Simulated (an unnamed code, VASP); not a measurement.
**Two plane-wave programs on Cr**

INCAR

```
SYSTEM = Cr
  PREC = Accurate
  ENCUT = 600
  EDIFF = 1E-6
  ISMEAR = -1
  SIGMA = 0.1
  LREAL = .FALSE.
  LASPH = .TRUE.
  NELM = 60
  ALGO = Normal
  ISIF = 3
  LWAVE = .FALSE.
  LCHARG = .FALSE.
  GGA = RP
  IBRION = 2
  NSW = 80
  EDIFFG = -0.01
```

The input KPOINTS:

```
Automatic mesh
0
G
  14 14 8
  0 0 0
```

Contents of POSCAR:

```
Cr
1.0
    2.5692592270      0.0000000000      0.0000000000
   -1.2846296135      2.2250437595      0.0000000000
    0.0000000000      0.0000000000      4.1956003177
Cr
2
Direct
    0.3333333333      0.6666666667      0.2500000000
    0.6666666667      0.3333333333      0.7500000000
```

Input for the unnamed code:

```yaml
crystal:
  lattice:
    - [2.569259227, 0.0, 0.0]
    - [-1.2846296135, 2.2250437595, 0.0]
    - [0.0, 0.0, 4.1956003177]
  atoms:
    - { symbol: Cr, position: [0.3333333333, 0.6666666667, 0.25] }
    - { symbol: Cr, position: [0.6666666667, 0.3333333333, 0.75] }
hamiltonian:
  xc: rpbe
  pseudopotentials:
    kind: paw
    paw:
      Cr: "pseudopotentials/Cr.paw"
basis:
  ecutwfc: 420
  fft_grid_basis: typed
kpoints:
  mp_grid: { grid: [14, 14, 8], shift: [0, 0, 0] }
magnetization:
  spin_polarized: false
scf:
  occupations: { method: fermi_dirac, width: 0.1 }
relax:
  max_steps: 60
  f_tol: 0.01
  cell: {}
output:
  write_density: true
  write_potential: true
  elf: true
  volumetric_format: npy
```

The cell was built by a generator and needn't be a form met in nature.

Alike in both runs: task relaxation of cell and atoms; functional RPBE; k mesh 14 × 14 × 8; occupations fermi-dirac, width 0.1 eV; no spin polarisation.

|  | VASP | unnamed code |
| --- | --- | --- |
| version | VASP 6.6.1 | unnamed code |
| potentials or method | VASP PAW PBE potentials, release 64 (Cr_pv) | plane waves (420 eV) with PAW, scalar-relativistic |
| plane-wave cutoff (eV) | 600 | 420 |
| valence electrons in the cell | 24 | 28 |

```tsv
	VASP	unnamed code	unnamed code less VASP
relaxed volume (Å³/atom)	12.17	12.19	+0.019
relaxed cell length with the largest relative difference (Å)	2.505	2.507	+0.0023
energy change over the relaxation (meV/atom)	-41	-41	-0.7
```

The two sets of potentials don't hold the same shells in valence.

Caveats: the PAW data sets were made with another functional, which shifts forces and pressure a little (VASP); the run has no spin polarisation. Spin polarisation is off, so any magnetic state and its effect on volume and gap are missing.

How long it took:

- unnamed code: 10 s of wall time on 2 threads of an Arm Neoverse V2.

Each run was timed once on a shared host, so it is rough. The unnamed code's time covers its whole relaxation, of 8 steps. The unnamed code was a development build.
